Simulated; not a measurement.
Theory: DFT PBE, scalar-relativistic, plane waves, PAW, and for the lanthanide a 4f-in-core norm-conserving potential. Settings: cutoff 690 eV, Γ-centred meshes spaced at most about 0.3 Å⁻¹, and about 0.25 Å⁻¹ or finer for metals (2π included), Gaussian smearing. No spin polarisation in the final relaxations.

Temperature and zero-point effects are left out. All come from trial cells, and lower structures may exist.

Task: These unrelaxed guesses for TmN are each relaxed within their symmetry. Order them by the energy at which they end, lowest first.
A.

```xyz
2
Lattice="3.2392 0.0000 0.0000 0.0000 3.2392 0.0000 0.0000 0.0000 3.2392" Properties=species:S:1:pos:R:3 pbc="T T T"
Tm    0.0000    0.0000    0.0000
N     1.6196    1.6196    1.6196
```

B.

```xyz
2
Lattice="0.0000 2.5743 2.5743 2.5743 0.0000 2.5743 2.5743 2.5743 0.0000" Properties=species:S:1:pos:R:3 pbc="T T T"
Tm    0.0000    0.0000    0.0000
N     3.8614    3.8614    3.8614
```

C.

```xyz
2
Lattice="0.0000 2.6905 2.6905 2.6905 0.0000 2.6905 2.6905 2.6905 0.0000" Properties=species:S:1:pos:R:3 pbc="T T T"
Tm    0.0000    0.0000    0.0000
N     2.6905    2.6905    2.6905
```

Result: C (ends in Fm-3m, rock salt type, 0 meV/atom), B (ends in F-43m, zinc blende type, 253 meV/atom), A (ends in Pm-3m, caesium chloride type, 0.99 eV/atom).

Cells relaxed within their symmetry can be saddle points. The part of the Crystallography Open Database at hand lists TmN in space group No. 225; sharing a group (Fm-3m) doesn't make a cell the listed structure. Some structure types and database cells were kept out of the candidates from the start, so a known form may be missing.

The lanthanide is trivalent by construction, without f bands, f moments or other valences.

Cost: 3 of the runs behind this (PBE cell relaxation; inputs of 2 atoms) needed 17 to 62 s of wall time each, on one thread of Intel Xeon at 2.5 GHz (Skylake/Cascade Lake). Launch command: `dft run input.yaml --threads 1 --pin off --max-ram 2560MiB --backend cpu --events-out ev --progress --plain --runs-dir out`. The hosts were shared, so the times are rough. The program was a development build.
